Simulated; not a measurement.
# Relaxation: MnO

Input:

```yaml
crystal:
  lattice:
    - [4.37288533, 2.18644266, 2.18644266]
    - [2.18644266, 4.37288533, 2.18644266]
    - [2.18644266, 2.18644266, 4.37288533]
  atoms:
    - { symbol: Mn, position: [0.0, 0.0, 0.0], spin: 5.0 }
    - { symbol: Mn, position: [0.5, 0.5, 0.5], spin: -5.0 }
    - { symbol: O, position: [0.25, 0.25, 0.25] }
    - { symbol: O, position: [0.75, 0.75, 0.75] }
kpoints:
  mp_grid: { grid: [7, 7, 7], shift: [0, 0, 0] }
magnetization:
  spin_polarized: true
scf:
  occupations: { method: fermi_dirac }
  lower_state_search: "off"
hamiltonian:
  pseudopotentials: { kind: paw }
  xc: r2scan
basis:
  ecutwfc: 500
  fft_grid_basis: typed
relax:
  max_steps: 60
  cell: { p_target: 0.0 }
  f_tol: 0.03
output:
  forces: true
  stress: true
  eigenvalues: true
  bader: true
  populations: true
  elf: true
  write_potential: true
  volumetric_format: npy
  dos:
    e_range: [-12, 8]
    de: 0.05
    projected: { site_lists: { Mn: [Mn], O: [O] } }
checkpoint:
  read: saved_state
```

The command:

```bash
dft run input.yaml --threads 2 --pin off --max-ram 4096MiB --backend cpu --events-out ev --progress --plain --runs-dir out
```

Origin of the cell: a known structure type with other elements, at an estimated volume, so it need not be a known compound.

The smearing width isn't typed, so it takes its default of 0.1 eV.

The saved state is a converged single point of the same cell, with its larger moments on Mn1 up, Mn2 down.

Steps («new basis» is an SCF on plane waves selected anew at the same cell):

```tsv
step	ΔF (meV/atom)	max force component (eV/Å)	P (GPa)	volume (Å³)	SCF iterations	step was
1	0.0	0.000	5.14	41.81	8	accepted
2	-7.0	0.000	1.19	42.64	7	accepted
3	-7.3	0.000	0.19	42.91	6	accepted
4	-7.3	0.000	0.00	42.96	5	accepted
5	-7.6	0.000	0.00	42.96	7	new basis
```

Step 1, with forces in eV/Å:

```xyz
4
Lattice="4.373 2.186 2.186 2.186 4.373 2.186 2.186 2.186 4.373" Properties=species:S:1:pos:R:3:forces:R:3 pbc="T T T" step=1
Mn    0.000    0.000    0.000    0.000    0.000    0.000
Mn    4.373    4.373    4.373    0.000    0.000    0.000
O     2.186    2.186    2.186    0.000    0.000    0.000
O     6.559    6.559    6.559    0.000    0.000    0.000
```

Step 2, with forces in eV/Å:

```xyz
4
Lattice="4.353 2.127 2.127 2.127 4.353 2.127 2.127 2.127 4.353" Properties=species:S:1:pos:R:3:forces:R:3 pbc="T T T" step=2
Mn    0.000    0.000    0.000    0.000    0.000    0.000
Mn    4.304    4.304    4.304    0.000    0.000    0.000
O     2.152    2.152    2.152    0.000    0.000    0.000
O     6.456    6.456    6.456    0.000    0.000    0.000
```

Step 3, with forces in eV/Å:

```xyz
4
Lattice="4.367 2.139 2.139 2.139 4.367 2.139 2.139 2.139 4.367" Properties=species:S:1:pos:R:3:forces:R:3 pbc="T T T" step=3
Mn    0.000    0.000    0.000    0.000    0.000    0.000
Mn    4.322    4.322    4.322    0.000    0.000    0.000
O     2.161    2.161    2.161    0.000    0.000    0.000
O     6.483    6.483    6.483    0.000    0.000    0.000
```

Step 5, with forces in eV/Å:

```xyz
4
Lattice="4.370 2.142 2.142 2.142 4.370 2.142 2.142 2.142 4.370" Properties=species:S:1:pos:R:3:forces:R:3 pbc="T T T" step=5
Mn    0.000    0.000    0.000    0.000    0.000    0.000
Mn    4.327    4.327    4.327    0.000    0.000    0.000
O     2.163    2.163    2.163    0.000    0.000    0.000
O     6.490    6.490    6.490    0.000    0.000    0.000
```

```yaml
Free_energy_lowered_by: 7.6 meV/atom
Volume_change: 2.75 %
Final_pressure: 0.00 GPa
Relaxation_steps_listed: 5
Site_moments_at_the_end_small_spheres_which_read_low: Mn1 +4.2, Mn2 -4.2 μB
Total_moment: 0.00 μB
```

Caveats: the relaxation held the start's symmetry, so the end may be a saddle point.

The run took 66 s on 2 threads of Arm Neoverse V1 (shared host), peak memory 0.73 GiB, from a saved density.
